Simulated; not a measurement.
Theory: DFT PBE, scalar-relativistic, plane waves, PAW. Cutoff 420 eV, Γ-centred meshes of about 0.25 Å⁻¹ or finer for metals and 0.3 Å⁻¹ for insulators (2π included), Gaussian smearing. No spin polarisation.

These are static total energies at zero pressure.

Two relaxed structures of Be₂Zn₃Te₃:

A.

```
Be Zn Te
1.0
     4.08054    0.00000    0.00000
    -2.04027    3.53385    0.00000
     0.00000    0.00000   12.75907
Be Zn Te
2 3 3
Direct
  0.33333 0.66667 0.42430
  0.00000 0.00000 0.17083
  0.66667 0.33333 0.69696
  0.33333 0.66667 0.86258
  0.00000 0.00000 0.75791
  0.33333 0.66667 0.23082
  0.00000 0.00000 0.97626
  0.66667 0.33333 0.48535
```

B.

```
Be Zn Te
1.0
     2.69979   -4.09429    0.00000
     2.69979    4.09429    0.00000
     0.00000    0.00000   10.53724
Be Zn Te
2 3 3
Cartesian
  1.6227 0.0000 5.2686
  3.7769 0.0000 5.2686
  2.6998 2.0695 5.2686
  2.6998 -2.0695 5.2686
  2.6998 0.0000 0.0000
  0.0000 0.0000 7.1801
  0.0000 0.0000 3.3572
  0.0000 0.0000 0.0000
```

Question: Which is lower in energy, and by how much?

Answer: A is lower, by 255 meV/atom. A has space group P3m1 (No. 156), 23.0 Å³/atom and no gap on its mesh; B has space group Cmmm (No. 65), 29.1 Å³/atom and no gap. Counting Te atoms around Be and Zn (those within 1.25 times the shortest such distance or 1.15 times the sum of covalent radii; a slash parts the counts of unlike sites), A has Be 4, Zn 1/3 and B has Be 2, Zn 2. The denser one is the lower, and pressure would at first widen the difference. Both come from trial cells of a structure search.

Spin–orbit coupling, which can matter for Te, is left out. With atoms moved at random, A came back, yet its phonons dip to 24i cm⁻¹, so its stability is open. Other cells relaxed within their symmetry can be saddle points.

Wall times, where recorded: PBE cell relaxation (2 runs, 8 atoms), 2.3 to 3.2 min each on one thread; PBE phonon run, 23 min on 3 threads. They ran on Intel Xeon Gold 6455B (Sapphire Rapids). Launch command of the longest: `dft run input.yaml --threads 3 --pin off --max-ram 7680MiB --backend cpu --events-out ev --progress --plain --runs-dir out`. Each time covers all that its run computed. The hosts were shared, and the program was a development build.
